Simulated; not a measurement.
Calculated with an electronic-structure code: BaCrO₃, settings compared

Run with:

```bash
dft run input.yaml --threads 1 --pin off --max-ram 2560MiB --backend cpu --events-out ev --progress --plain --runs-dir out
```

input.yaml:

```yaml
crystal:
  lattice:
    - [4.03657446, 0.0, 0.0]
    - [0.0, 4.03657446, 0.0]
    - [0.0, 0.0, 4.03657446]
  atoms:
    - { symbol: Cr, position: [0.5, 0.5, 0.5] }
    - { symbol: O, position: [0.5, 0.5, 0.0] }
    - { symbol: O, position: [0.0, 0.5, 0.5] }
    - { symbol: O, position: [0.5, 0.0, 0.5] }
    - { symbol: Ba, position: [0.0, 0.0, 0.0] }
  symmetry: { tolerance: 0.0003 }
kpoints:
  mp_grid: { grid: [5, 5, 5], shift: [0, 0, 0] }
magnetization:
  spin_polarized: false
scf:
  occupations: { method: gaussian, width: 0.0114 }
hamiltonian:
  pseudopotentials: { kind: paw }
  xc: r2scan
basis:
  ecutwfc: 500
output:
  forces: true
  stress: true
  eigenvalues: true
```

Origin of the cell: a known structure type with other elements, at an estimated volume, so it need not be a known compound.

Output of this run (shortened):

```
Pseudopotentials: kind: paw
Pseudopotential: Cr, paw, valence charge 14, recommended cutoff 500 eV (meta_gga), Cr.paw
Pseudopotential: O, paw, valence charge 6, recommended cutoff 500 eV (meta_gga), O.paw
Pseudopotential: Ba, paw, valence charge 10, recommended cutoff 500 eV (meta_gga), Ba.paw
Functional definition: r2SCAN
  exchange = r2scan_x(k0 = k0, k1 = k1, a1 = a1)
  correlation = r2scan_c
Crystal: 5 atoms, lattice volume = 65.772 Å³
Basis set: ecut = 500 eV, 1743 PW (Γ), exchange–correlation on 120×120×120 points (64 copies of the dense FFT grid, shifted against one another)
Bands: 26, of which v1, the nominal top of the filled ones, is band 21 counted from 1 (20 counted from 0)
Symmetry: 48 space group operations
[… 11 lines left out …]
Initial density: superposition of atomic densities (neutral atoms: chi_scale 0, normalization atom), corrected by the library's trained network
Functional: x = r2scan, c = r2scan; τ floored in thin density (d = 2e-4 eV/Å³)
SCF iter   1: F=—  HF=-11056.778679 eV  Δρ=2.62e-2  dr2=5.48e-1  dr2_τ=2.17e-1
SCF iter   2: F=—  HF=-11056.937799 eV  Δρ=3.67e-2  dr2=8.81e-1  dr2_τ=6.14e-2  defer=6
SCF iter   3: F=—  HF=-11056.845677 eV  Δρ=8.71e-3  dr2=3.34e-2  dr2_τ=2.43e-3  defer=6
SCF iter   4: F=—  HF=-11056.847931 eV  Δρ=7.76e-3  dr2=4.46e-2  dr2_τ=1.46e-3  defer=6
SCF iter   5: F=—  HF=-11056.842932 eV  Δρ=4.48e-4  dr2=1.15e-4  dr2_τ=5.69e-6  defer=6
SCF iter   6: F=—  HF=-11056.842960 eV  Δρ=2.53e-4  dr2=4.05e-5  dr2_τ=2.12e-6  defer=6
SCF iter   7: F=—  HF=-11056.842975 eV  Δρ=5.80e-5  dr2=2.29e-6  dr2_τ=1.36e-7  defer=6
SCF iter   8: F=—  HF=-11056.842975 eV  Δρ=2.12e-5  dr2=2.57e-7  dr2_τ=1.23e-8  defer=6
SCF iter   9: F=-11056.842975 eV  HF=-11056.842975 eV  Δρ=2.59e-6  dr2=3.46e-9  dr2_τ=2.15e-10
SCF 1 converged in 9 iterations: F = -11056.842975 eV  dr2 = 3.46e-9
SCF converged after 9 iterations
Free energy (F): -11056.842975 eV
Harris-Foulkes:  -11056.842975 eV  (|F-HF|=2.13e-9)
Internal energy: -11056.841766 eV  (E = F + TS)
E sigma→0 (E₀):  -11056.842370 eV
Entropy (-TS):   -0.001209 eV (-0.242 meV/atom)
Fermi energy:    10.631694 eV
--- Per-component energies (eV) ---
  E_band       = -278.522665
  E_kinetic    = 1030.397046
  E_local      = -2999.953766  (includes V_loc(G=0)·N_el)
  E_nonlocal   = 272.347364
  E_hartree    = 1212.292774
  E_xc         = -514.091507
  E_vxc        = -662.857219  (∫ρ·V_xc dr)
  E_paw        = -6927.787388  (= ΣΔE_a)
  E_vpaw       = -382.811835  (= ΣTr[D̂ρ^β])
  E_aug_tail   = 0.003009  (compensation charges beyond the density's cutoff)
  E_vtau       = 39.770375  (kinetic-family band-sum trace: ∫τ·v_τ [+ j·A + Jᵃ·Aᵃ] dr)
  E_ewald      = -3129.751564
  E_core_change = -0.297734  (= ΣΔE_core)
  E_smearing   = -0.001209  (= −TS)
  Σ components = -11056.842975   (vs F -11056.842975, Δ=0.00e0)
--- Forces (eV/Å), atoms counted from 1 ---
  atom   1  Cr     0.000000    -0.000000     0.000000
  atom   2  O      0.000000     0.000000     0.000000
  atom   3  O      0.000000     0.000000     0.000000
  atom   4  O      0.000000    -0.000000    -0.000000
  atom   5  Ba    -0.000000    -0.000000    -0.000000
  max |Σ_I F_I| component: 0.0 eV/Å
--- Stress (GPa, compression-positive) ---
      -17.207059       0.000000       0.000000
       -0.000000     -17.207059       0.000000
       -0.000000       0.000000     -17.207059
  P = ⅓ Tr σ = -17.2071 GPa (-172.071 kbar)
```

The same input was run again with these changes:

1. `accuracy` default → high; `basis.ecutwfc` 500 → "800 eV"
2. `scf.mixing.preconditioner` default → ldos; `accuracy` default → low; `scf.convergence.dr2_threshold` default → 1.0e-05
3. `hamiltonian.hubbard` default → { sites: [{ species: Cr, l: d, u_eff: 6.0 }], double_counting: amf }
4. `hamiltonian.pseudopotentials` { kind: paw } → { kind: nc, accuracy: standard }

```tsv
run	end	SCF iterations	P (GPa)	max force component (eV/Å)	moment (μB)	ΔE(σ→0) (meV/atom)
base	converged	9	-17.21	0.000	–	0
1	converged	10	-17.21	0.000	–	-3.00
2	converged	8	-17.21	0.000	–	-0.01
3	converged	12	-15.55	0.000	–	–
4	converged	10	-23.45	0.000	–	–
```

Energies are compared only where functional, datasets, charge and starting cell are the same.

Caveats of the base run: no spin polarisation, so a magnetic state may lie lower; the k mesh is coarse if the cell is a metal.

Run 2: the SCF threshold is loose for forces.
Run 4: the cutoff lies below the datasets' advice; the norm-conserving files were made for PBE, not for this functional.

The base run took 4.1 s on 1 thread of Arm Neoverse V1, with other jobs on the host, peak memory 0.44 GiB, from the program's own first density.
